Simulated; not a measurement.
**How TlBr answers to pressure**

```xyz
2
Lattice="0.0000 3.3874 3.3874 3.3874 0.0000 3.3874 3.3874 3.3874 0.0000" Properties=species:S:1:pos:R:3 pbc="T T T"
Tl    0.0000    0.0000    0.0000
Br    3.3874    3.3874    3.3874
```

The cell was built from the rocksalt type and relaxed in the same program, and has space group Fm-3m; it needn't be a known or the stable phase.

No spin–orbit coupling, which matters for the heavy atoms here.

The calculation used DFT, PBE, all-electron LAPW, scalar-relativistic.

Sampling and basis: a Γ-centred 12×12×12 k mesh, Fermi–Dirac smearing of 0.05 eV, basis error target 1 meV/atom, no spin polarisation.

The cell is scaled evenly with fractional coordinates held. Semilocal gaps are too small, but their slopes carry over better.

```json
{"V/V(cell)": "0.9800", "P (GPa)": "0.34", "gap on the k mesh (eV)": "2.240"}
{"V/V(cell)": "1.0000", "P (GPa)": "0.00", "gap on the k mesh (eV)": "2.304"}
{"V/V(cell)": "1.0200", "P (GPa)": "-0.30", "gap on the k mesh (eV)": "2.363"}
{"V/V(cell)": "1.0400", "P (GPa)": "-0.57", "gap on the k mesh (eV)": "2.418"}
```

From the rows at 0.9800 and 1.0200, what is the bulk modulus at the cell's volume?

B = −ΔP/Δln V = −[(-0.30) − (0.34)]/0.04001 = 16.0 GPa.

What are the gap's volume deformation potential and pressure coefficient?

dEg/dln V = (2.363 − 2.240)/0.04001 = 3.07 eV, and dEg/dP = −(dEg/dln V)/B = -192 meV/GPa: pressure narrows the gap.

Predict the row at V/V(cell) = 0.9600. How far is a linear estimate of P off?

P = 0.73 GPa, gap 2.172 eV. The linear estimate P(cell) − B ln(V/V(cell)) = 0.65 GPa misses by 0.08 GPa, since the modulus grows under compression.

Time and hardware: 5 timed runs behind this (inputs of 2 atoms) took 11 to 21 s of wall time each (median 11 s), on one thread (processor not recorded). Launch command: `dft run input.yaml --threads 1 --pin off --max-ram 2048MiB --backend cpu --events-out ev --progress --plain --runs-dir out`. The program was a development build.
